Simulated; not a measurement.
## YbN: relaxation of cell and atoms

Theory: DFT, PBE, PAW with the program's default frozen-core files, scalar-relativistic.

Command: `dft run input.yaml --threads 1 --pin off --max-ram 2048MiB --backend cpu --events-out ev --progress --plain --runs-dir out` The run took 18 s on 1 thread of Arm Neoverse V2 (shared host), peak memory 0.35 GiB.

```yaml
crystal:
  lattice:
    - [0.0, 2.3252267767, 2.3252267767]
    - [2.3252267767, 0.0, 2.3252267767]
    - [2.3252267767, 2.3252267767, 0.0]
  atoms:
    - { symbol: Yb, position: [0.0, 0.0, 0.0] }
    - { symbol: "N", position: [0.5, 0.5, 0.5] }
kpoints:
  mp_grid: { grid: [14, 14, 14] }
scf:
  occupations: { method: fermi_dirac, width: 0.08 }
hamiltonian:
  xc: pbe
  pseudopotentials: { kind: paw }
output:
  forces: true
  stress: true
relax:
  f_tol: 0.005
  max_steps: 80
  cell: {}
```

Where the f shell is localised, expect the real compound to differ from this run without U.

No spin–orbit coupling, which matters for the heavy atoms here.

The cell is built from the rocksalt type as a first guess.

The cutoff is 420 eV; energies and pressures of the walk include the program's estimate of the Pulay term.

Each frame lists the cell vectors (Å), then Cartesian positions (Å); symmetry keeps all forces zero. Free energies count from the first step, -14181.2786 eV.

The walk took 7 evaluations in all; steps that aren't listed are left out.

Step 1: E = 0.0 meV, P = 16.67 GPa

```
cell 0.0000 2.3252 2.3252 2.3252 0.0000 2.3252 2.3252 2.3252 0.0000
Yb    0.0000    0.0000    0.0000
N     2.3252    2.3252    2.3252
```

Step 2:

```
cell 0.0000 2.4212 2.4212 2.4212 0.0000 2.4212 2.4212 2.4212 0.0000
Yb    0.0000    0.0000    0.0000
N     2.4212    2.4212    2.4212
```

Step 4: E = -112.7 meV, P = -0.02 GPa

```
cell 0.0000 2.3984 2.3984 2.3984 0.0000 2.3984 2.3984 2.3984 0.0000
Yb    0.0000    0.0000    0.0000
N     2.3984    2.3984    2.3984
```

Step 5: E = -120.6 meV, P = 0.39 GPa (the cell of the step before, solved again on a basis chosen afresh, hence the jump)

Problem. Give the energy, pressure of step 2.

Solution. E = -100.9 meV, P = -4.02 GPa
```
Yb    0.0000    0.0000    0.0000
N     2.4212    2.4212    2.4212
```

Problem. How does the relaxation end?

Solution. It converges, with a = 4.801 Å, b = 4.801 Å, c = 4.801 Å, α = 90.00°, β = 90.00°, γ = 90.00° (conventional cell, space group Fm-3m). The last solve (on a basis chosen afresh for the final cell, so its energy is not quite comparable) gives E = -120.7 meV, P = 0.01 GPa:
```
cell 0.0000 2.4005 2.4005 2.4005 0.0000 2.4005 2.4005 2.4005 0.0000
Yb    0.0000    0.0000    0.0000
N     2.4005    2.4005    2.4005
```
